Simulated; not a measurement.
Computed with an electronic-structure code, DFT PBE, scalar-relativistic, plane waves, PAW. All cells share a 420 eV cutoff and Γ-centred k meshes spaced at most about 0.3 Å⁻¹ (about 0.25 or finer for metals, 2π included). No spin polarisation.

Energies over the elements count from the elements' standard structures at the same level (F₂ as a molecule), with no fitted energy shifts.

These are static total energies at zero pressure. Only the structures computed here compete, so a lower one can exist.

A search for Zr₃F₂ gave 7 distinct relaxed structures. Coordination counts F atoms around Zr (those within 1.25 times the shortest such distance or 1.15 times the sum of covalent radii; a plus sign parts nearer from farther groups). Cells relaxed within their symmetry can be saddle points.

Problem. Which structure of Zr₃F₂ came out lowest?

Solution. The one with space group R-3c (No. 167), reached from: anti-corundum type (R-3c). It has a = 6.560 Å, c = 14.434 Å, 17.9 Å³/atom, no gap on the mesh. Around Zr lie 2 F at 2.22 Å, 2 F at 3.06 Å and 4 Zr at 3.11 Å; F is surrounded by 3 Zr at 2.22 Å. Its energy over the elements is −1.28 eV/atom. It lies below the elements, which doesn't yet make it stable against other compounds or structures. An observed structure of this formula, if there is one, may be missing.

```yaml
crystal:
  lattice:
    - [3.27981, 1.89360, 4.81148]
    - [-3.27981, 1.89360, 4.81148]
    - [0.00000, -3.78720, 4.81148]
  atoms:
    - { symbol: Zr, position: [0.16661, 0.33339, 0.75000] }
    - { symbol: Zr, position: [0.75000, 0.16661, 0.33339] }
    - { symbol: Zr, position: [0.33339, 0.75000, 0.16661] }
    - { symbol: Zr, position: [0.83339, 0.66661, 0.25000] }
    - { symbol: Zr, position: [0.25000, 0.83339, 0.66661] }
    - { symbol: Zr, position: [0.66661, 0.25000, 0.83339] }
    - { symbol: F, position: [0.84594, 0.84594, 0.84594] }
    - { symbol: F, position: [0.65406, 0.65406, 0.65406] }
    - { symbol: F, position: [0.15406, 0.15406, 0.15406] }
    - { symbol: F, position: [0.34594, 0.34594, 0.34594] }
```

Problem. How much higher is the P6/mmm structure with 22.1 Å³/atom and coordination Zr 2 (reached from: random cell)?

Solution. 1.48 eV/atom. It has no gap on its mesh.

Problem. How much higher is the R32 structure with 17.1 Å³/atom and coordination Zr 2+2 (reached from: Ni3S2 type (R32))?

Solution. 268 meV/atom. It has no gap on its mesh.

Some structure types and database cells were kept out of the candidates from the start, so a known form may be missing.
